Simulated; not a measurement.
An ordered 4-atom cell of Cd₂SeS on the rocksalt lattice (R-3m): a single-point calculation in a PAW code (r2SCAN). The geometry is the r2SCAN minimum.

Input (YAML):
```yaml
crystal:
  lattice:
    - [1.9694779109, 1.137078602, 6.4318416064]
    - [-1.9694779109, 1.137078602, 6.4318416064]
    - [0.0, -2.2741572041, 6.4318416064]
  atoms:
    - { symbol: S, position: [1.0, 0.0, 0.0] }
    - { symbol: Se, position: [0.5, 0.5, 0.5] }
    - { symbol: Cd, position: [0.2530031855, 0.2530031855, 0.2530031855] }
    - { symbol: Cd, position: [0.7469968145, 0.7469968145, 0.7469968145] }
kpoints:
  mp_grid: { grid: [8, 8, 8] }
  band_path:
    path:
      - [0.0, 0.0, 0.0]
      - [0.5, 0.5, 0.5]
      - [0.8124971086, 0.1875028914, 0.5]
      - [0.5, -0.1875028914, 0.1875028914]
      - [0.5, 0.0, 0.0]
      - [0.3437514457, -0.3437514457, 0.0]
      - [0.6562485543, 0.0, 0.3437514457]
      - [0.5, 0.0, 0.5]
      - [0.5156248554, 0.0, 0.4843751446]
    npoints: 1
hamiltonian:
  xc: r2scan
scf:
  occupations: { method: fermi_dirac, width: 0.02 }
  n_extra_bands: 5
output:
  forces: true
  stress: true
  eigenvalues: true
```

Run as `dft run input.yaml --threads 2 --pin off --max-ram 2211MiB --backend cpu --events-out ev --progress --plain --runs-dir out`.

Problem. What will the output look like, and what does it show?

Solution. What the program printed (shortened):
```
scf.n_extra_bands = 5 over 31 filled bands (N_el = 62.0): the run solves 36 bands
Functional definition: r2SCAN
Crystal: 4 atoms, lattice volume = 86.423 Å³
Basis set: ecut = 500 eV, 2171 PW (Γ), FFT grids on a1−a3, a2−a3, a3
Symmetry: 12 space group operations
Space group: R-3m (ITA 166)
k-points: 65 of 512
SCF iter   1: HF=-22923.030140 eV  Δρ=8.02e-3  dr2=4.80e-2
SCF iter   2: HF=-22923.047751 eV  Δρ=4.60e-3  dr2=1.39e-2
SCF iter   3: HF=-22923.049685 eV  Δρ=1.17e-3  dr2=1.16e-3
SCF iter   4: HF=-22923.049758 eV  Δρ=3.21e-4  dr2=4.74e-5
SCF iter   5: HF=-22923.049802 eV  Δρ=7.81e-5  dr2=4.58e-6
SCF iter   6: HF=-22923.049805 eV  Δρ=2.05e-5  dr2=2.33e-7
SCF iter   7: HF=-22923.049805 eV  Δρ=4.63e-6  dr2=2.29e-8
SCF 1 converged in 7 iterations: F = -22923.049805 eV  dr2 = 2.29e-8
SCF converged after 7 iterations
Free energy (F): -22923.049805 eV
Internal energy: -22923.049794 eV  (E = F + TS)
E sigma→0 (E₀):  -22923.049799 eV
Entropy (-TS):   -0.000011 eV (-0.003 meV/atom)
Fermi energy:    10.235652 eV
--- Per-component energies (eV) ---
  E_band       = -1287.589691
  E_kinetic    = 1237.065259
  E_local      = -9155.906768
  E_nonlocal   = -495.981903
  E_hartree    = 4349.450577
  E_xc         = -526.938461
  E_vxc        = -691.175147
  E_paw        = -10748.830278
  E_vpaw       = -923.964233
  E_vtau       = 43.462746
  E_ewald      = -7578.903949
  E_core_change = -3.004078
  E_smearing   = -0.000011
--- Forces (eV/Å), atoms counted from 1 ---
  atom   1  S       0.00000      0.00000      0.00000
  atom   2  Se      0.00000      0.00000      0.00000
  atom   3  Cd      0.00000      0.00000      0.00307
  atom   4  Cd      0.00000      0.00000    -0.00307
--- Stress (GPa, compression-positive) ---
        0.002081       0.000000       0.000000
        0.000000       0.002081       0.000000
        0.000000       0.000000      -0.001583
  P = ⅓ Tr σ = 0.0009 GPa (0.009 kbar)
```
Only the leading digits can be foreseen; the rest is this run's record.

bands.tsv, columns around the gap (it counts bands from 0):
```tsv
# k_distance	band_26	band_27	band_28	band_29	band_30	band_31	band_32	band_33	band_34
# fermi_ev = 10.235652
# [0, 0, 0] at k_distance = 0.000000
# [0.5, 0.5, 0.5] at k_distance = 0.488444
# [0.8124971086, 0.1875028914, 0.5] at k_distance = 1.485397
# [0.5, -0.1875028914, 0.1875028914] at k_distance = 1.830781
# [0.5, 0, 0] at k_distance = 2.428968
# [0.3437514457, -0.3437514457, 0] at k_distance = 3.001685
# [0.6562485543, 0, 0.3437514457] at k_distance = 3.332364
# [0.5, 0, 0.5] at k_distance = 3.830840
# [0.5156248554, 0, 0.4843751446] at k_distance = 3.880688
# levels_relative_to = fermi_ev
0.000	-1.117	-1.117	-0.991	-0.128	-0.128	0.926	3.573	5.857	5.857
0.488	-3.670	-0.994	-0.994	-0.304	-0.304	3.264	3.522	6.761	7.063
1.485	-4.450	-3.165	-2.974	-1.616	-1.367	2.857	2.926	6.125	6.547
1.831	-4.450	-3.165	-2.974	-1.616	-1.367	2.857	2.926	6.125	6.547
2.429	-4.511	-2.468	-2.209	-1.782	-1.233	2.506	2.551	6.220	6.387
3.002	-4.153	-3.694	-2.707	-1.781	-1.322	2.582	3.610	5.611	6.647
3.332	-4.153	-3.694	-2.707	-1.781	-1.322	2.582	3.610	5.611	6.647
3.831	-4.572	-2.478	-2.449	-0.283	-0.246	0.116	3.543	5.787	5.873
3.881	-4.563	-2.526	-2.436	-0.302	-0.297	0.176	3.592	5.733	5.806
```
In order the rows are Γ, T, H₂, H₀, L, S₀, S₂, F, S₂–F (0.90).

The r2SCAN gap is indirect, 0.24 eV (Γ to F), below the direct gap of 0.36 eV at F. Edges are sought over the mesh and the listed points. The mean stress is close to zero (0.00 GPa).

Note: simulated data, non-magnetic, for a generated structure that need not be the stable one.

The runs are scalar-relativistic, without spin-orbit coupling.

Run times: 4 timed runs behind this (inputs of 4 atoms) took 21 s to 2.2 min of wall time each, on 2 threads (processor not recorded). Among them: r2SCAN single point, 32 s; r2SCAN relaxation, 2.2 min. This isn't a like-for-like benchmark. The program was a development build.
